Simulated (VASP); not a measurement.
# ZnO: convergence, elastic tensor

ZnO, P6_3mc (no. 186), 4 atoms in the cell. PBE, elastic tensor by finite differences; PAW potentials Zn, O (PBE set). VASP 6.6.1.

Wanted: bulk modulus within 1.5 %; shear modulus within 3 %; lowest eigenvalue of the elastic tensor within 5 %.

Geometry: relaxed with this functional.

POSCAR:
```
ZnO
1.0
    3.2856785720      0.0000000000      0.0000000000
   -1.6428392860      2.8454811120      0.0000000000
    0.0000000000      0.0000000000      5.3041328334
Zn O
2 2
Direct
    0.6666666667      0.3333333333     -0.0000023682
    0.3333333333      0.6666666667      0.4999976318
    0.3333333333      0.6666666667      0.8790123682
    0.6666666667      0.3333333333      0.3790123682
```

The series start from Plane-wave cutoff (eV): 600; k mesh: 8x8x6; Precision mode: Accurate; Projectors in real space: False. Each series keeps the choices made before it, and each single choice may use up half of a tolerance.

On the elastic constants: by a convention, VASP's IBRION = 6 tables leave the cell's pressure out of the nine constants of the upper-left block (C11, C12, …, C33), while the moduli follow from the slopes of stress against strain, which include it. A cell that was relaxed at other settings is under some stress, which a low cutoff or a coarse mesh can make large. So each run's own pressure, from the first "in kB" line of its OUTCAR, was added to those nine before the moduli below were worked out. For the runs in the tables it lies between −4.2 and 0.24 GPa (negative under tension).

## Plane-wave cutoff (eV)

| Plane-wave cutoff (eV) | Bulk modulus (GPa) | Shear modulus (GPa) | Lowest eigenvalue of the elastic tensor (GPa) |
|---|---|---|---|
| 400 | 153.7 | 59.2 | 54.39 |
| 480 | 134.6 | 44.29 | 39.62 |
| 600 | 128.6 | 40.79 | 36.23 |
| 720 | 130.4 | 41.88 | 37.25 |
| 880 (reference) | 130 | 41.32 | 36.79 |

Chosen: 720, the loosest value from which every tighter one stays within half of the tolerance.

## k mesh

| k mesh | Bulk modulus (GPa) | Shear modulus (GPa) | Lowest eigenvalue of the elastic tensor (GPa) |
|---|---|---|---|
| 4x4x4 | 130.3 | 42.03 | 37.34 |
| 6x6x4 | 130.3 | 41.92 | 37.29 |
| 8x8x4 | 130.3 | 41.87 | 37.23 |
| 8x8x6 | 130.4 | 41.88 | 37.25 |
| 12x12x8 (reference) | 130.4 | 41.85 | 37.24 |

Chosen: 4x4x4.

## Precision mode

| Precision mode | Bulk modulus (GPa) | Shear modulus (GPa) | Lowest eigenvalue of the elastic tensor (GPa) |
|---|---|---|---|
| Accurate | 130.3 | 42.03 | 37.34 |
| Normal | 130.1 | 41.88 | 37.23 |
| Single | 130.5 | 42.12 | 37.83 |

Chosen: Normal; it ran faster than the first row here, though the host's load varied.

## Projectors in real space

| Projectors in real space | Bulk modulus (GPa) | Shear modulus (GPa) | Lowest eigenvalue of the elastic tensor (GPa) | Time (s) |
|---|---|---|---|---|
| False | 130.1 | 41.88 | 37.23 | 102 |
| Auto | 128.3 | 40.31 | 32.98 | 120 |

Chosen: False; no other choice that stays within half of the tolerance saves 30 % of the time.

## All choices together

| Input | Bulk modulus (GPa) | Shear modulus (GPa) | Lowest eigenvalue of the elastic tensor (GPa) | Time (s) |
|---|---|---|---|---|
| program defaults, k mesh 6x6x4 (naive) | 154.4 | 58.77 | 54.33 | 48 |
| chosen settings | 130.1 | 41.88 | 37.23 | 102 |
| reference settings throughout | 130 | 41.29 | 36.77 | 1630 |

The tolerance is met.

## The input

INCAR:
```
SYSTEM = ZnO
PREC = Normal
ENCUT = 720
EDIFF = 1E-7
ISMEAR = 0
SIGMA = 0.02
LREAL = .False.
LASPH = .True.
ALGO = Normal
NELM = 120
LWAVE = .False.
LCHARG = .False.
GGA = PE
IBRION = 6
NFREE = 2
POTIM = 0.015
NSW = 1
ISIF = 3
KPAR = 4
```

KPOINTS:
```
Automatic mesh
0
Gamma
  4 4 4
  0 0 0
```

Commands:
```
cat potpaw_PBE.64/Zn/POTCAR potpaw_PBE.64/O/POTCAR > POTCAR
mpirun -np 4 vasp_std > vasp.out
```

Limits: the cell was relaxed beforehand at a higher cutoff and on a dense mesh; whether these settings would do for relaxing it wasn't tried.

The chosen input took VASP 6.6.1 102 s on 4 cores (Intel Xeon Platinum 8259CL @ 2.50GHz (Skylake/Cascade Lake)), a shared host.

## An input that fails: IBRION = 8, for which VASP prints no elastic tensor

It runs to its end, but its output holds no elastic tensor.

Changes against the starting input:
```
- IBRION = 6
+ IBRION = 8
```
